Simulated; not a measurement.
# What DFT gives for CaGe

```xyz
4
Lattice="-4.0279 0.0000 0.0000 0.0000 -4.7284 0.0000 0.0000 2.3642 5.5602" Properties=species:S:1:pos:R:3 pbc="T T T"
Ge   -3.0209    0.0000    0.7784
Ge   -1.0070   -2.3642    4.7818
Ca   -3.0209    0.0000    4.0033
Ca   -1.0070   -2.3642    1.5569
```

The numbers come from plane-wave PAW DFT: PBEsol, no spin polarisation, 420 eV, 8×8×8 Γ-centred k points, fermi-dirac occupations (width 0.1 eV). Nothing was relaxed.

(1) Metal or insulator?

(2) What is the formation energy?

(3) What do density and ELF say about some of the short contacts?

(4) What does the stress say?

Origin: a known structure type with other elements, at an estimated volume, so it need not be a known compound.

## Answers

(1) It is a metal, with about 1.6 states/eV a cell as the mean within 0.25 eV of the Fermi level.

(2) -0.67 eV an atom against the elements' usual phases (free molecules for gases, crystals otherwise, with no correction for O₂ or N₂), so it is bound against them; other compounds may still compete. Relaxing would lower it.

(3) Ge–Ge at 2.55 Å: least valence density 0.40 e/Å³ and ELF 0.63 there. Ca–Ge at 3.20 Å: least valence density 0.11 e/Å³ and ELF 0.13 there. Ca–Ca at 3.71 Å: least valence density 0.04 e/Å³ and ELF 0.06 there. Both are smooth PAW fields, read partly inside the augmentation spheres.

(4) The pressure is -3.6 GPa (compression positive), so with the atoms held at these fractions the cell would first shrink. The principal stresses -5.2, -3.2, -2.5 GPa differ, so its shape would change too.

Time and hardware: the run behind this (4 atoms in its input) took 52 s of wall time on one thread (processor not recorded). The program was a development build.
